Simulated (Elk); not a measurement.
## A metal with nuclear charge 55.44 (Cs–Ba)

In a virtual crystal each site holds one averaged atom with a fractional nuclear charge, a model of a random alloy or of doping without local disorder.

Elk 11.2.3 (with local patches), all-electron APW+lo, PBEsol, scalar-relativistic bands, R·Kmax = 7.5, lmax = 8, energies extrapolated to zero smearing, Fermi–Dirac smearing of 0.082 eV, spheres of 2.60 bohr, meshes bcc 10×10×10, fcc 9×9×9, hcp 9×9×5; all structures at 97.84 Å³/atom, hcp at c/a = 1.62. For eight real non-magnetic metals such differences agreed with a second LAPW code within 2 meV/atom on the same meshes, but the meshes themselves leave up to 10 meV/atom. N(EF) comes from the interpolated density of states. The volume was set, not relaxed.

```csv
structure,"E − E(bcc, no spin) (meV/atom)","N(EF), interpolated DOS (states/eV/atom)"
bcc,0.0,1.44
fcc,1.6,?
hcp,-0.4,?
```

(1) Fill in "N(EF), interpolated DOS (states/eV/atom)" for the row "hcp".

(2) Fill in "N(EF), interpolated DOS (states/eV/atom)" for the row "fcc".

Results:

(1) 1.38.

(2) 1.47.

Run times: 3 timed runs behind this took 29 s to 1.9 min of wall time each, on one thread of Arm Neoverse N1. Launch command: `OMP_NUM_THREADS=1 elk`. The hosts were shared with other jobs, which can slow a run.
